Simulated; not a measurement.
## Two states of Sr$_{2}$NiO$_{4}$

```
Sr Ni O
1.0
     3.53409    0.00752    0.05529
     1.74986   -8.02646    0.04623
    -0.06045    0.00890   -4.08940
Sr Ni O
2 1 4
Direct
  0.35341 0.34753 0.74352
  0.65498 0.67763 0.27479
  0.04390 0.84755 0.73765
  0.97616 0.11993 0.72583
  0.03350 0.88422 0.25790
  0.17349 0.63522 0.76540
  0.84883 0.34985 0.25407
```

Single point with r2SCAN, with U_eff = 3.73 eV on Ni d (all-electron-ortho-atomic projectors). Cutoff 500 eV, PAW datasets, 5×3×5 Γ-centred k mesh, gaussian filling (width 0.2579 eV).

State A: Ni3 up, O4 down, O7 down (collinear spin). State B: no moments (no spin polarisation).

Compare the two self-consistent states.

State A is lower by 206.9 meV an atom at zero smearing; in free energy at this smearing B lies +194.1 meV an atom from A.

```
state  free energy (meV/atom)  largest moment in a small sphere (μB)  net moment (μB/cell)           gap on mesh (eV)  pressure (GPa)  largest force (eV/Å)
    A                     0.0                                   1.46                  0.00  0.04 (under the smearing)            -0.4                  6.37
    B                   194.1                                   0.00                  0.00  0.05 (under the smearing)            -4.2                  5.86
```

Origin: a cell with a point defect, so it need not be a known compound. Caveats: another magnetic order, which this cell may not hold, can open a gap; the k mesh is coarse if the cell is a metal; atoms or cell far from equilibrium; wide smearing.

Run times: of two timed runs behind this (inputs of 7 atoms), the shorter needed 89 s of wall time and the longer 3.9 min, on one thread (processor not recorded). The program was a development build.
